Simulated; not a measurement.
# CuRhO2: the cost of one run

Program: an electronic-structure code. Level of theory: DFT r2SCAN, scalar-relativistic, plane waves, PAW. These are calculated values, not measurements.

2 further runs of the same task are left out: 1 that didn't finish, 1 set aside as unsound or not needed.

## 1. The structure to begin with

It takes space group R-3m (No. 166, trigonal). The conventional cell has a = 3.085 Å, b = 3.085 Å, c = 17.023 Å, α = 90.00°, β = 90.00°, γ = 120.00°. Around Cu (site symmetry -3m) lie 2 O at 1.83 Å. Rh (site symmetry -3m) has 6 O at 2.05 Å as nearest neighbours. O (site symmetry 3m) is surrounded by 1 Cu at 1.83 Å and 3 Rh at 2.05 Å.

Structure file:

```cif
data_structure
_symmetry_space_group_name_H-M 'R-3m:H'
_symmetry_Int_Tables_number 166
_cell_length_a 3.0855
_cell_length_b 3.0855
_cell_length_c 17.0230
_cell_angle_alpha 90.000
_cell_angle_beta 90.000
_cell_angle_gamma 120.000
_cell_volume 140.35
loop_
_atom_site_label
_atom_site_type_symbol
_atom_site_symmetry_multiplicity
_atom_site_Wyckoff_symbol
_atom_site_fract_x
_atom_site_fract_y
_atom_site_fract_z
_atom_site_occupancy
Cu1 Cu 3 a 0.00000 0.00000 0.00000 1
Rh1 Rh 3 b 0.66667 0.33333 0.83333 1
O1 O 6 c 0.33333 0.66667 0.77391 1
```

It is the result of an earlier relaxation at this level (volume 11.70 Å³/atom; gap on the mesh: 1.02 eV).

## 2. Seeking the band edges over the whole zone

The input, input.yaml:

```yaml
crystal:
  lattice:
    - [1.542747828, 0.8907058738, 5.6743320475]
    - [-1.542747828, 0.8907058738, 5.6743320475]
    - [0.0, -1.7814117475, 5.6743320475]
  atoms:
    - { symbol: Cu, position: [0.0, 0.0, 0.0] }
    - { symbol: Rh, position: [0.5, 0.5, 0.5] }
    - { symbol: O, position: [0.1072432469, 0.1072432469, 0.1072432469] }
    - { symbol: O, position: [0.8927567531, 0.8927567531, 0.8927567531] }
basis:
  ecutwfc: 500
kpoints:
  mp_grid: { grid: [12, 12, 12] }
  band_path: { path: [VBM, CBM], npoints: 2 }
hamiltonian:
  xc: r2scan
scf:
  occupations: { method: gaussian, width: 0.02 }
output:
  forces: false
  stress: false
  eigenvalues: true
checkpoint:
  read: start.run
  write: ck
  compress: false
  write_wavefunctions: false
  write_every: 100000
```

The run is started by

```
> dft run input.yaml --threads 1 --pin off --max-ram 2560MiB --backend cpu --events-out ev --progress --plain --runs-dir out
```

**Question.** How long does this run take on 1 thread of AMD EPYC 7R43 (Zen 3), shared host, and how much memory does it need?

About 35 s, with a peak of 0.67 GiB.
